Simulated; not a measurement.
Level of theory: DFT PBE, scalar-relativistic, plane waves, PAW. Settings: cutoff 420 eV, Γ-centred meshes spaced at most about 0.3 Å⁻¹, and about 0.25 Å⁻¹ or finer for metals (2π included), Gaussian smearing. No spin polarisation.

Temperature and zero-point effects are left out.

Compare these two cells of Al3B2W, each relaxed at this level.

1. Space group Amm2 (No. 38), orthorhombic, a = 3.093 Å, b = 3.268 Å, c = 13.989 Å. Al on its first site is surrounded by 1 B at 2.29 Å, 8 Al at 2.66–2.74 Å, 1 W at 2.99 Å, 2 Al at 3.09 Å and 2 Al at 3.27 Å; around Al on its second site lie 1 B at 2.36 Å, 4 Al at 2.66 Å, 4 W at 2.75 Å, 3 Al at 2.98–3.09 Å and 2 Al at 3.27 Å; Al on its third site has 6 B at 2.33–2.37 Å, 4 Al at 2.74 Å, 2 W at 2.89 Å, 3 Al at 2.98–3.09 Å and 2 Al at 3.27 Å; around B on its first site lie 2 B at 1.80 Å, 5 Al at 2.29–2.37 Å and 2 W at 2.37 Å; around W lie 6 B at 2.37–2.38 Å, 7 Al at 2.75–2.99 Å and 4 W at 3.09–3.27 Å; 1 more site not described.

2. Space group Amm2 (No. 38), orthorhombic, a = 3.026 Å, b = 3.370 Å, c = 14.059 Å. Around Al on its first site lie 1 B at 2.30 Å, 4 W at 2.67 Å, 4 Al at 2.75 Å and 3 Al at 2.92–3.03 Å; Al on its second site has 6 B at 2.38 Å, 4 Al at 2.75 Å, 4 Al at 2.97–3.03 Å and 1 W at 2.98 Å; around Al on its third site lie 6 B at 2.43–2.47 Å, 4 W at 2.71 Å and 5 Al at 2.92–3.03 Å; B on its first site has 2 B at 1.78 Å, 1 W at 2.38 Å and 6 Al at 2.38–2.43 Å; W is surrounded by 1 B at 2.38 Å, 8 Al at 2.67–2.71 Å, 1 Al at 2.98 Å, 2 W at 3.03 Å and 2 W at 3.37 Å; 1 more site not described.

Problem. Which arrangement of the elements on these sites is preferred, and by what margin?

Solution. Cell 1 is lower, by 19 meV/atom. The two share one framework of sites and differ in which element sits where. Cell 1 has space group Amm2 (No. 38), 11.8 Å³/atom and no gap on its mesh; cell 2 has space group Amm2 (No. 38), 11.9 Å³/atom and no gap. Counting B atoms around Al and W (those within 1.25 times the shortest such distance or 1.15 times the sum of covalent radii, 1.27 where that leaves under three; the shortest distance is added where it exceeds 1.18 times the sum of covalent radii; a slash parts the counts of unlike sites), cell 1 has Al 1/6, W 6 and cell 2 has Al 1/6/6 from 2.4 Å, W 1. Cell 1 and cell 2 both hold B–B chains. Both come from invented guesses. The lowest form computed isn't among them: it has space group Cm (No. 8), 12.1 Å³/atom and lies 72 meV/atom below the best shown.

For metals, differences of a few meV/atom aren't resolved. Spin–orbit coupling, which can matter for W, is left out.
